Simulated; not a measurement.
Level of theory: DFT PBE, scalar-relativistic, plane waves, PAW. Settings: cutoff 420 eV, Γ-centred meshes spaced at most about 0.3 Å⁻¹ (2π included), Gaussian smearing. No spin polarisation.

Each guess is relaxed in cell and atoms at zero pressure, on a coarse mesh first where it starts far from rest and then on a converged one. The steps can't lower the symmetry of the start, but it can rise. Energies are static (0 K, no zero-point motion).

Two unrelaxed guesses for Mg2CdO3:

A.

```
CELL_PARAMETERS angstrom
3.42439 0.00000 0.00000
-1.71220 2.96561 0.00000
0.00000 0.00000 8.38801
ATOMIC_POSITIONS crystal
Mg 0.33333 0.66667 0.66667
Mg 0.66667 0.33333 0.33333
Cd 0.00000 0.00000 0.00000
O 0.00000 0.00000 0.50000
O 0.33333 0.66667 0.16667
O 0.66667 0.33333 0.83333
```

B.

```
CELL_PARAMETERS angstrom
-1.71220 1.71220 7.26423
1.71220 -1.71220 7.26423
1.71220 1.71220 -7.26423
ATOMIC_POSITIONS crystal
Mg 0.66667 0.66667 0.00000
Mg 0.33333 0.33333 0.00000
Cd 0.00000 0.00000 0.00000
O 0.16667 0.16667 0.00000
O 0.83333 0.83333 0.00000
O 0.50000 0.50000 0.00000
```

**Question.** Do they relax into the same structure? If not, which is lower?

**Answer.** No. A ends lower, by 59 meV/atom. A: P-3m1 at 14.2 Å³/atom → P-3m1 at 10.9 Å³/atom; B: I4/mmm at 14.2 Å³/atom → I4/mmm at 11.2 Å³/atom. Counting O atoms around Cd and Mg (those within 1.25 times the shortest such distance or 1.15 times the sum of covalent radii, 1.27 where that leaves under three), the end of A and the end of B both have Mg 6, Cd 6. End of A. Conventional cell: a = 3.118 Å, c = 7.786 Å. Mg is surrounded by 6 O at 2.14–2.17 Å; around Cd lie 6 O at 2.36 Å; O on a site of symmetry 3m is surrounded by 3 Mg at 2.14 Å and 3 Cd at 2.36 Å; 1 more site not described. End of B. Conventional cell: a = 3.176 Å, c = 13.358 Å. Mg has 1 O at 2.07 Å and 5 O at 2.25–2.27 Å; Cd has 6 O at 2.25–2.34 Å; O on a site of symmetry 4/mmm is surrounded by 4 Cd at 2.25 Å and 2 Mg at 2.27 Å; 1 more site not described.

Cells without such a test can be saddle points. Shaken at random and relaxed again, the end of A came back. Neither end is the lowest form computed: that has Mg and Cd ordered on wurtzite sites, space group Cmc2_1 (No. 36) and lies 8 meV/atom below the better end. Some candidate types were left out of the draw beforehand, so a known form may be missing.
